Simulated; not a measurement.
Input file:

```yaml
crystal:
  lattice:
    - [3.205943935, 0.0, 0.0]
    - [-1.6029719675, 2.7764288909, 0.0]
    - [0.0, 0.0, 36.0621652392]
  atoms:
    - { symbol: Nb, position: [0.3333333333, 0.6666666667, 0.5056750644] }
    - { symbol: Nb, position: [0.6666666667, 0.3333333333, 0.4371413132] }
    - { symbol: C, position: [0.0, 0.0, 0.4714081888] }
    - { symbol: S, position: [0.0, 0.0, 0.5517563925] }
    - { symbol: S, position: [0.0, 0.0, 0.3910599851] }
  periodic: [true, true, false]
basis:
  ecutwfc: 420
kpoints:
  mp_grid: { grid: [12, 12, 1] }
  band_path:
    path:
      - [0, 0, 0]
      - [0.5, 0, 0]
      - [0.333333333333, 0.333333333333, 0]
      - [0, 0, 0]
    npoints: 8
hamiltonian:
  xc: pbe
  dispersion: d3bj
scf:
  occupations: { method: gaussian, width: 0.1 }
output:
  forces: true
  stress: true
  eigenvalues: true
efield:
  axis: 3
  amplitude: -0.2
```

It can be run as
```bash
dft run input.yaml --threads 1 --pin off --backend cpu --events-out ev --progress --plain --runs-dir out  # memory cap (--max-ram) not shown
```

Computed with DFT PBE+D3(BJ), scalar-relativistic, plane waves, PAW.

Part of what the program printed, abridged:

```
Pseudopotentials: kind: paw
Pseudopotential: Nb, paw, valence charge 13, recommended cutoff 420 eV (normal)
Pseudopotential: C, paw, valence charge 4, recommended cutoff 420 eV (normal)
Pseudopotential: S, paw, valence charge 6, recommended cutoff 420 eV (normal)
Functional definition: PBE
Crystal: 5 atoms, lattice volume = 320.992 Å³
Basis set: ecut = 420 eV, 6349 PW (Γ), exchange–correlation on 48×48×486 points (8 copies of the dense FFT grid, shifted against one another)
Bands: 26, of which v1, the nominal top of the filled ones, is band 21 counted from 1 (20 counted from 0)
Symmetry: 6 space group operations
k-points: 19 of 144 (time reversal used)
Initial density: superposition of atomic densities (neutral atoms: chi_scale 0, normalization atom, screened)
Initial wavefunctions: pseudopotential atomic-orbital guess
Functional: x = pbe(κ = 0.804, μ = 0.21951497), c = pbe(β = 0.06672455)
SCF iter   1: F=—  HF=-11171.458871 eV  |F-HF|=—  |Δ(HF+E_count)|=         —  Δρ=6.57e-2  dr2=2.15e1  ethr=3.10e-3  p=-0.079 e·Å  V_vac-E_F(+/−)=5.19/7.48 eV  ⟨swp⟩=11.5  Hψ=3800  notcnv=0
efield: sawtooth ramp at fractional position 0.7491 (placed from the atoms, in the widest stretch of the axis that holds none; the zero of the levels goes with the place), width 0.4445; the density the first Hamiltonian is built on has a dipole p = -0.079 e·Å; `efield.dipole_correction` is off, so that where the cell repeats along the axis the dipole's images put a field D = -4.45e-2 V/Å through it; the planar-averaged density in the ramp window peaks in size at 4.0e-7 e/Å³
SCF iter   2: F=—  HF=-11189.980739 eV  |F-HF|=—  |Δ(HF+E_count)|=    1.85e1  Δρ=1.37e-1  dr2=9.90e1  ethr=3.10e-3  p=-0.074 e·Å  V_vac-E_F(+/−)=4.09/6.47 eV  ⟨swp⟩=7.6  Hψ=2041  notcnv=0  defer=13  recentre
SCF iter   3: F=—  HF=-11166.174118 eV  |F-HF|=—  |Δ(HF+E_count)|=    2.38e1  Δρ=1.50e-2  dr2=1.16e0  ethr=3.10e-3  p=-0.077 e·Å  V_vac-E_F(+/−)=4.37/6.69 eV  ⟨swp⟩=5.7  Hψ=1879  notcnv=0  defer=10
SCF iter   4: F=—  HF=-11165.947144 eV  |F-HF|=—  |Δ(HF+E_count)|=   2.27e-1  Δρ=6.88e-3  dr2=1.32e-1  ethr=2.76e-3  p=-0.077 e·Å  V_vac-E_F(+/−)=4.65/6.98 eV  ⟨swp⟩=2.8  Hψ=872  notcnv=0  defer=14
SCF iter   5: F=—  HF=-11165.942902 eV  |F-HF|=—  |Δ(HF+E_count)|=   4.24e-3  Δρ=2.84e-3  dr2=5.28e-2  ethr=3.14e-4  p=-0.076 e·Å  V_vac-E_F(+/−)=4.61/6.96 eV  ⟨swp⟩=3.6  Hψ=1382  notcnv=0  defer=12
SCF iter   6: F=—  HF=-11165.934005 eV  |F-HF|=—  |Δ(HF+E_count)|=   8.90e-3  Δρ=1.72e-3  dr2=1.40e-2  ethr=1.26e-4  p=-0.076 e·Å  V_vac-E_F(+/−)=4.66/7.00 eV  ⟨swp⟩=3.5  Hψ=1088  notcnv=0  defer=12
SCF iter   7: F=—  HF=-11165.930945 eV  |F-HF|=—  |Δ(HF+E_count)|=   3.06e-3  Δρ=3.51e-4  dr2=7.84e-4  ethr=3.34e-5  p=-0.076 e·Å  V_vac-E_F(+/−)=4.63/6.97 eV  ⟨swp⟩=3.8  Hψ=1193  notcnv=0  defer=12
SCF iter   8: F=—  HF=-11165.930760 eV  |F-HF|=—  |Δ(HF+E_count)|=   1.85e-4  Δρ=1.30e-4  dr2=4.28e-5  ethr=1.87e-6  p=-0.076 e·Å  V_vac-E_F(+/−)=4.63/6.97 eV  ⟨swp⟩=3.9  Hψ=1264  notcnv=0  defer=12
SCF iter   9: F=—  HF=-11165.930849 eV  |F-HF|=—  |Δ(HF+E_count)|=   8.84e-5  Δρ=2.31e-5  dr2=1.68e-6  ethr=1.02e-7  p=-0.076 e·Å  V_vac-E_F(+/−)=4.63/6.97 eV  ⟨swp⟩=3.2  Hψ=956  notcnv=0  defer=12
SCF iter  10: F=—  HF=-11165.930850 eV  |F-HF|=—  |Δ(HF+E_count)|=   8.38e-7  Δρ=4.48e-6  dr2=1.51e-7  ethr=4.01e-9  p=-0.076 e·Å  V_vac-E_F(+/−)=4.63/6.97 eV  ⟨swp⟩=3.3  Hψ=1159  notcnv=0  defer=12
SCF iter  11: F=-11165.930850 eV  HF=-11165.930850 eV  |F-HF|=3.55e-9  |Δ(HF+E_count)|=   3.15e-8  Δρ=1.25e-6  dr2=1.22e-8  ethr=2.38e-10  p=-0.076 e·Å  V_vac-E_F(+/−)=4.63/6.97 eV  ⟨swp⟩=18.6  Hψ=3648  notcnv=0
SCF 1 converged in 11 iterations: F = -11165.930850 eV  dr2 = 1.22e-8
efield: sawtooth ramp at fractional position 0.7491 (kept from the solve that this one continues, or follows in the run), width 0.4445; the density the first Hamiltonian is built on has a dipole p = -0.076 e·Å; `efield.dipole_correction` is off, so that where the cell repeats along the axis the dipole's images put a field D = -4.30e-2 V/Å through it; the planar-averaged density in the ramp window peaks in size at 3.4e-7 e/Å³
SCF converged after 11 iterations
Free energy (F): -11165.930850 eV
Harris-Foulkes:  -11165.930850 eV  (|F-HF|=3.55e-9)
Internal energy: -11165.925003 eV  (E = F + TS)
E sigma→0 (E₀):  -11165.927926 eV
Entropy (-TS):   -0.005847 eV (-1.169 meV/atom)
Fermi energy:    -5.854570 eV
Dipole field:    D = -0.042946 V/Å  (p = -0.076182 e·Å, saw-weighted)
Work function:   not extracted (applied field tilts the vacuum); planar V_es + V_field profile in the machine report
Levels:          The Fermi level and band energies are counted from a zero that moves with the ramp; work functions are not
--- Per-component energies (eV) ---
  E_band       = -978.856098
  E_kinetic    = 1094.283005
  E_local      = -124356.486163  (includes V_loc(G=0)·N_el)
  E_nonlocal   = 319.273946
  E_hartree    = 61428.649716
  E_xc         = -596.070040
  E_vxc        = -663.991275  (∫ρ·V_xc dr)
  E_paw        = -7444.827515  (= ΣΔE_a)
  E_vpaw       = -229.214572  (= ΣTr[D̂ρ^β])
  E_aug_tail   = 0.000021  (compensation charges beyond the density's cutoff)
  E_efield     = -0.015236  (sawtooth field / dipole correction)
  E_vefield    = -0.015236  (∫n·V_field dr)
  E_ewald      = 58391.157947
  E_disp       = -1.890685  (pairwise vdW)
  E_smearing   = -0.005847  (= −TS)
--- Forces (eV/Å), atoms counted from 1 ---
  atom   1  Nb     0.00000000     0.00000000    -0.01044875
  atom   2  Nb     0.00000000     0.00000000    -0.01423677
  atom   3  C      0.00000000     0.00000000     0.01245889
  atom   4  S      0.00000000     0.00000000     0.00647920
  atom   5  S      0.00000000     0.00000000     0.00572845
--- 2D stress c σ (N/m, compression-positive) ---
        0.019131       0.000000       0.000000
        0.000000       0.019131       0.000000
        0.000000       0.000000       0.000000
  P = ½ c Tr σ = 0.0191 N/m
--- Band table (eV; the first three rows and the last of 19) ---
  k-point 0: bands = ["-61.1349", "-61.0637", "-37.5259", "-37.0340", "-36.9847", "-36.9847", "-36.9254", "-36.9254", "-19.6393", "-19.2347", "-16.8917", "-12.2854", "-9.7321", "-9.7321", "-9.3292", "-7.9151", "-7.9151", "-7.4712", "-6.8824", "-6.8824", "-6.0319", "-5.1720", "-5.1720", "-3.5424", "-3.5424", "-2.8866"]
  k-point 1: bands = ["-61.1299", "-61.0608", "-37.5144", "-37.0661", "-36.9973", "-36.9928", "-36.9591", "-36.9298", "-19.5338", "-19.1618", "-16.8736", "-12.1416", "-9.9264", "-9.6680", "-9.3696", "-8.2635", "-7.8795", "-7.4133", "-7.1005", "-7.0829", "-5.9520", "-5.3493", "-5.0210", "-3.8616", "-3.5097", "-2.4789"]
  k-point 2: bands = ["-61.1160", "-61.0530", "-37.4847", "-37.1666", "-37.0544", "-37.0298", "-36.9944", "-36.9436", "-19.2396", "-18.9562", "-16.8312", "-11.7637", "-10.3353", "-9.5477", "-9.5434", "-8.8326", "-7.9127", "-7.8397", "-7.3508", "-7.1774", "-6.2477", "-5.6021", "-4.7944", "-3.7691", "-3.3300", "-2.6743"]
  k-point 18: bands = ["-61.0359", "-61.0286", "-37.4686", "-37.3977", "-37.3948", "-37.2763", "-37.0666", "-37.0623", "-17.7362", "-17.6974", "-16.5736", "-11.3162", "-11.3089", "-10.1309", "-10.1210", "-10.0951", "-8.9920", "-8.9682", "-8.8425", "-7.6438", "-5.7885", "-5.7760", "-3.5866", "-3.5798", "-2.3222", "-1.5735"]
```

The calculation finished and met its thresholds.

Cost: the PBE+D3(BJ) single point behind this (5 atoms in its input) took 16 s of wall time on one thread (processor not recorded). The program was a development build.
